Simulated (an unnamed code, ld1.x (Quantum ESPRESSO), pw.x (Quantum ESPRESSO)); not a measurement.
# Equation-of-state test of one TM potential (iridium (Ir))

ld1.x (Quantum ESPRESSO) 7.5 input, shortened:

```
&input
   title='Ir', zed=77., rel=1, dft='PBESOL', iswitch=3,
   config='[Xe] 4f14 5d7 6s2 6p0'
 /
 &inputp
   pseudotype=2, tm=.true., lloc=-2, rcloc=3.20,
   nlcc=.true.
 /
3
6S  1  0   2.00   0.00  3.20  3.20  0.0
6P  2  1   0.00   0.00  3.94  3.94  0.0
5D  3  2   7.00   0.00  2.96  2.96  0.0
 &test
   configts(1)='5d7 6s2 6p0'
 /
```

Crystal test: bcc Ir in pw.x 7.5, no spin, 15³ k-points, Fermi–Dirac smearing 0.01 Ry, cutoffs 50/200 Ry. The reference is all-electron LAPW (unnamed code) with the same functional, mesh and smearing; V0 and B0 come from Birch–Murnaghan fits to the pressures at five volumes. Errors are pseudo minus all-electron; Δ is the rms difference of the E(V) curves that follow from these fits, minima aligned, over ±6 % about the mean V0. Mesh and smearing are coarse, so the numbers serve the comparison and aren't converged zero-temperature values; the lattice is a test structure that the element need not adopt.

```
V (Å³/atom)  P all-electron (GPa)  P pseudo (GPa)
     13.847                 20.24           69.03
     14.212                  9.56           53.17
     14.576                  0.36           39.45
     14.940                 -7.55           27.55
     15.305                -14.36           17.28
```

All-electron: a0 = 3.079 Å (V0 = 14.59 Å³/atom), B0 = 339.1 GPa.

Pseudopotential: mean pressure error (GPa): +39.65. The pressure does not cross zero within the volumes sampled, so no fit is given. The largest radius (3.94 bohr) exceeds half the bond length (2.52 bohr), so the spheres overlap, which is one possible source of error among others. This is a poor potential for the solid.

Problem. At the middle volume, how do free energy and pressure move when the wave cutoff is lowered (ecutrho kept at four times it)?

Solution.

| cutoff (Ry) | shift of F (meV/atom) | shift of P (GPa) |
| --- | --- | --- |
| 22 | +885.5 | -63.16 |
| 30 | +11.1 | -0.93 |
| 40 | +5.4 | -0.29 |

The run at the middle volume (120 k-points, 6 iterations) took about 6.5 s on one core of a shared host (Neoverse-V2, 96 threads, 742 GiB, load 42).
